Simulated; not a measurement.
# Charge transition levels of an O vacancy in monoclinic HfO2 (first site at 0.276, 0.629, 0.510 in fractions of the cell)

Supercell of 95 atoms (a = 10.192 Å, b = 10.353 Å, c = 10.541 Å, α = 90.00°, β = 99.61°, γ = 90.00°), the single k point (¼, ¼, ¼) without its symmetry partners, the program with PAW and plane waves, without spin–orbit coupling. Each charge state was relaxed with PBEsol; other functionals are single points on PBEsol atoms; where several starts ran, each row takes the lowest. The valence top and gap of the host come from its small cell on a dense mesh, with the band extrema sought between the mesh points, lined up by the mean potential. Energies hold the monopole and alignment terms (assumed dielectric constant 18) and put the Fermi level at the host's valence top.

PBEsol (host gap 3.97 eV):

| charge | energy less that of q = +2 (eV) | moment (μB) | nearest atoms to the placed atom or the middle of the vacant sites (Å) |
| --- | --- | --- | --- |
| +2 | 0.000 | 0 (no spin) | O 2.22, O 2.30, Hf 2.33, Hf 2.34, Hf 2.39, Hf 2.40 |
| +1 | 2.209 | 1.0 | Hf 2.22, Hf 2.23, Hf 2.31, Hf 2.32, O 2.42, O 2.44 |
| 0 | 4.728 | 0 (no spin) | Hf 2.13, Hf 2.15, Hf 2.22, Hf 2.24, O 2.50, O 2.51 |
| −1* | 8.777 | 1.0 | Hf 2.06, Hf 2.08, Hf 2.18, Hf 2.23, O 2.51, O 2.59 |

(1) Where do the PBEsol transition levels lie? A level (q/q′) is [E(q′) − E(q)]/(q − q′).

HSE06 (host gap 5.67 eV):

```tsv
charge	energy less that of q = +2 (eV)	moment (μB)	nearest atoms to the placed atom or the middle of the vacant sites (Å)
+2	0.000	0 (no spin)	O 2.22, O 2.30, Hf 2.33, Hf 2.34, Hf 2.39, Hf 2.40
+1	3.217	1.0	Hf 2.22, Hf 2.23, Hf 2.31, Hf 2.32, O 2.42, O 2.44
0	6.827	0 (no spin)	Hf 2.13, Hf 2.15, Hf 2.22, Hf 2.24, O 2.50, O 2.51
−1	12.191	1.0	Hf 2.06, Hf 2.08, Hf 2.18, Hf 2.23, O 2.51, O 2.59
```

(2) Where do the HSE06 transition levels lie? A level (q/q′) is [E(q′) − E(q)]/(q − q′).

(3) By HSE06 the formation energies against the elements at the valence top are -0.36 eV (q = +2), 2.86 eV (q = +1), 6.47 eV (q = 0), 11.84 eV (q = −1). Which of these states is stable with the Fermi level 4.25 eV above the valence top?

* the charge sits partly or wholly in a band of the host, so this cell can't place a level with this state, and a match or miss with it says little.

A level within a few tenths of an eV of an edge may be shallow, or near the edge only because that functional's gap is too small. A cell of this size at one k point can't place a shallow carrier.

Semilocal functionals tend to spread a hole or an electron that a hybrid traps, and a hybrid on PBEsol atoms lacks the distortion that traps it.

Each state relaxed from few starts and may have missed a lower structure; the structure can change with the charge, also beyond the atoms listed.

By PBEsol the host's top filled band at this k point lies 0.10 eV below the valence top and its lowest empty band 0.22 eV above the conduction edge. A charge in those bands shifts the levels by as much, and the point-charge term doesn't apply to it.

A level outside the gap means that one of its two charge states isn't stable for a Fermi level in the gap, in this cell.

Results:

(1) Among the charges computed, from the valence top: (+2/+1) at 2.21 eV; (+1/0) at 2.52 eV; (0/−1) at 4.05 eV (with a starred state), above the gap.

(2) Among the charges computed, from the valence top: (+2/+1) at 3.22 eV; (+1/0) at 3.61 eV; (0/−1) at 5.36 eV.

(3) E(q) + q·E_F gives 8.14 eV (q = +2), 7.11 eV (q = +1), 6.47 eV (q = 0), 7.59 eV (q = −1), so q = 0.

Wall times, where recorded: PBEsol single point (3 runs, 2 to 12 atoms), 1.6 to 7 s each on one NVIDIA GB300 GPU, with 8 threads; PBEsol relaxation (4 runs, 95 atoms), 11 to 38 s each on one NVIDIA GB200 or H100 GPU, with 4 to 10 threads; HSE06 single point (7 runs, 2 to 95 atoms), 3.9 s to 25 min each on one NVIDIA GB200 or GB300 or H100 GPU, with 4 to 10 threads. They ran on one NVIDIA GB200 or GB300 or H100 GPU, with 4 to 10 threads of AMD EPYC 7R13 or Arm Neoverse V2. Launch command of the longest: `dft run in.yaml --threads 8 --pin off --max-ram 76000MiB --runs-dir r --events-out ev --progress --plain --backend cuda --devices 0,`. This isn't a like-for-like benchmark. The machines were shared with other jobs. The program was a development build.
